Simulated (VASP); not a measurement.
Runs of VASP 6.6.1 on Si24H8Cl. The cell holds a slab with vacuum, 66 atoms: a = 10.862 Å, b = 10.862 Å, c = 23.428 Å, α = 90.00°, β = 90.00°, γ = 90.00°. The cell was built by a generator and needn't be a form met in nature.

```tsv
task	level	cell	gap on the mesh (eV)	largest force (eV/Å)
relaxation of the atoms	PBE+D3(BJ)	atoms relaxed	0.49	-
single point	RPBE+D3(BJ)	as given	0.51	0.51
single point	PBE	as given	0.49	0.38
single point	RPBE	as given	0.51	(a)
```

Alike in all rows: potentials or basis VASP PAW PBE potentials, release 64 (Si, H, Cl); no spin polarisation; k mesh 1 × 1 × 1; cutoff (eV) 400; smearing gaussian 0.05 eV.

Task: Estimate the missing entries.

Result: (a) 0.46.

Caveats: the PAW data sets were made with another functional, which shifts forces and pressure a little (some runs).

A k mesh can miss the band edges.

Cost: 4 timed runs behind this (inputs of 66 atoms) took 2.2 to 38 min of wall time each, on 8 MPI ranks of Intel Xeon Platinum 8488C (Sapphire Rapids). The hosts were shared with other jobs, which can slow a run.
